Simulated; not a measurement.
The calculation used DFT PBE, scalar-relativistic, plane waves, PAW. All cells share a 420 eV cutoff and Γ-centred k meshes spaced about 0.3 Å⁻¹ or finer (0.25 for metals, 2π included). These runs have no spin polarisation.

All energies are static (0 K, no zero-point motion).

Two relaxed structures of Ti4AlN3:

A.

```yaml
crystal:
  lattice:
    - [2.96820, 0.00000, 0.00000]
    - [-1.48410, 2.57054, 0.00000]
    - [0.00000, 0.00000, 23.89553]
  atoms:
    - { symbol: Ti, position: [0.66667, 0.33333, 0.94580] }
    - { symbol: Ti, position: [0.33333, 0.66667, 0.84472] }
    - { symbol: Ti, position: [0.33333, 0.66667, 0.05421] }
    - { symbol: Ti, position: [0.66667, 0.33333, 0.15528] }
    - { symbol: Ti, position: [0.66667, 0.33333, 0.55420] }
    - { symbol: Ti, position: [0.33333, 0.66667, 0.65528] }
    - { symbol: Ti, position: [0.33333, 0.66667, 0.44579] }
    - { symbol: Ti, position: [0.66667, 0.33333, 0.34472] }
    - { symbol: Al, position: [0.66667, 0.33333, 0.75000] }
    - { symbol: Al, position: [0.33333, 0.66667, 0.25000] }
    - { symbol: N, position: [0.00000, 0.00000, 0.89113] }
    - { symbol: N, position: [0.00000, 0.00000, 0.10887] }
    - { symbol: N, position: [0.00000, 0.00000, 0.00000] }
    - { symbol: N, position: [0.00000, 0.00000, 0.60887] }
    - { symbol: N, position: [0.00000, 0.00000, 0.39113] }
    - { symbol: N, position: [0.00000, 0.00000, 0.50000] }
```

B.

```yaml
crystal:
  lattice:
    - [2.99294, 0.00000, 0.00000]
    - [-1.49647, 2.59196, 0.00000]
    - [0.00000, 0.00000, 23.46609]
  atoms:
    - { symbol: Ti, position: [0.00000, 0.00000, 0.34581] }
    - { symbol: Ti, position: [0.33333, 0.66667, 0.44617] }
    - { symbol: Ti, position: [0.00000, 0.00000, 0.65419] }
    - { symbol: Ti, position: [0.66667, 0.33333, 0.55383] }
    - { symbol: Ti, position: [0.00000, 0.00000, 0.84581] }
    - { symbol: Ti, position: [0.66667, 0.33333, 0.94617] }
    - { symbol: Ti, position: [0.00000, 0.00000, 0.15419] }
    - { symbol: Ti, position: [0.33333, 0.66667, 0.05382] }
    - { symbol: Al, position: [0.66667, 0.33333, 0.75000] }
    - { symbol: Al, position: [0.33333, 0.66667, 0.25000] }
    - { symbol: N, position: [0.66667, 0.33333, 0.39449] }
    - { symbol: N, position: [0.33333, 0.66667, 0.60551] }
    - { symbol: N, position: [0.00000, 0.00000, 0.50000] }
    - { symbol: N, position: [0.33333, 0.66667, 0.89449] }
    - { symbol: N, position: [0.66667, 0.33333, 0.10551] }
    - { symbol: N, position: [0.00000, 0.00000, 0.00000] }
```

**Question.** Which form is favoured at zero pressure, and by what margin per atom?

**Answer.** B is lower, by 79 meV/atom. A has space group P6_3/mmc (No. 194), 11.4 Å³/atom and no gap on its mesh; B has space group P6_3/mmc (No. 194), 11.4 Å³/atom and no gap. In A, Ti on its first site has 6 N at 2.15 Å; Al is surrounded by 6 Ti at 2.84 Å and 6 Al at 2.97 Å; around N on a site of symmetry 3m lie 6 Ti at 2.04–2.15 Å; 2 more sites not described. In B, Ti on its first site is surrounded by 3 N at 2.07 Å, 3 Al at 2.84 Å and 9 Ti at 2.92–2.99 Å; Al has 6 Ti at 2.84 Å and 6 Al at 2.99 Å; N on a site of symmetry 3m has 6 Ti at 2.07–2.11 Å; 2 more sites not described. Both come from trial cells of a structure search. The part of the Crystallography Open Database at hand lists Ti4AlN3 in space group No. 194, among them P6_3/mmc; no cell here was matched to those entries.

Trial moments fell under 0.15 μB along the way in P6_3/mmc; another start might hold them. Cells relaxed within their symmetry can be saddle points.

B has the layer sequence of the known MAX phase, and its 79 meV/atom advantage over A comes from stacking within the nitride slabs. In B the slabs are rock-salt-like, with the inner Ti in octahedra of N. In A the N layers on either side of the inner Ti lie directly above one another, so that Ti sits in a trigonal prism. Eclipsed N layers repel more strongly and are screened less well by the Ti between them, which probably accounts for A's longer Ti–N contacts of 2.15 Å and for its cell being stretched along c and narrower in the plane. The Al layers hardly enter into it: Al lies in a prism of Ti at 2.84 Å in both forms. With both volumes at 11.4 Å³/atom, the preference reflects local bonding rather than packing density, and modest pressure would probably not reverse it. The comparison settles the order of these two stackings, but not whether B is stable against decomposition into TiN and Ti–Al phases.

Cost: 4 of the runs behind this (PBE cell relaxation; inputs of 16 atoms) took 1.8 to 4.4 min of wall time each, on one thread of Arm Neoverse V2. Launch command: `dft run input.yaml --threads 1 --pin off --max-ram 2560MiB --backend cpu --events-out ev --progress --plain --runs-dir out`. The hosts were shared, so the times are rough. The program was a development build.
